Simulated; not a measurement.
Relaxing Ca3Be

These are results of an electronic-structure code, DFT PBE, scalar-relativistic, plane waves, PAW, not measurements. Cutoff 420 eV, Γ-centred k mesh, Gaussian smearing, no spin polarisation in the final step.

The start puts Ca3Be on the A15 structure type (Pm-3n, No. 223), with Be in place of Si, Ca in place of Cr, at a guessed volume.

```
CELL_PARAMETERS angstrom
5.76059 0.00000 0.00000
0.00000 5.76059 0.00000
0.00000 0.00000 5.76059
ATOMIC_POSITIONS crystal
Ca 0.00000 0.50000 0.25000
Ca 0.00000 0.50000 0.75000
Ca 0.25000 0.00000 0.50000
Ca 0.75000 0.00000 0.50000
Ca 0.50000 0.75000 0.00000
Ca 0.50000 0.25000 0.00000
Be 0.00000 0.00000 0.00000
Be 0.50000 0.50000 0.50000
```

Cell and atoms relax at zero pressure; the relaxation can't lower the symmetry of the start. After a coarse first stage the cell is made exact in the group found at 0.06 Å.

Energies over the elements count from the elements' standard structures at the same level, with no empirical corrections.

Q: Describe the relaxed structure.

A: It keeps Pm-3n (No. 223). The result has the A15 structure. Conventional cell: a = 6.296 Å. Ca is coordinated by 2 Ca at 3.15 Å, 4 Be at 3.52 Å and 8 Ca at 3.86 Å; around Be lie 12 Ca at 3.52 Å.

```xyz
8
Lattice="6.2962 0.0000 0.0000 0.0000 6.2962 0.0000 0.0000 0.0000 6.2962" Properties=species:S:1:pos:R:3 pbc="T T T"
Ca    0.0000    3.1481    1.5740
Ca    0.0000    3.1481    4.7221
Ca    1.5740    0.0000    3.1481
Ca    4.7221    0.0000    3.1481
Ca    3.1481    4.7221    0.0000
Ca    3.1481    1.5740    0.0000
Be    0.0000    0.0000    0.0000
Be    3.1481    3.1481    3.1481
```

Q: What are its volume, energy, density and gap?

A: The volume per atom is 31.20 Å³, the density is 1.72 g/cm³ and the energy over the elements is 0.45 eV/atom. The gap on the 6×6×6 mesh is 0 eV (a metal).

The final run used a 6×6×6 mesh on its 8-atom cell and 0.10 eV smearing. For metals, differences of a few meV/atom aren't resolved. Symmetry constrained the relaxation, so the result can be a saddle point.

Cost: 3 runs of about 1.1 core-minutes in all, on Arm Neoverse V1 (shared hosts).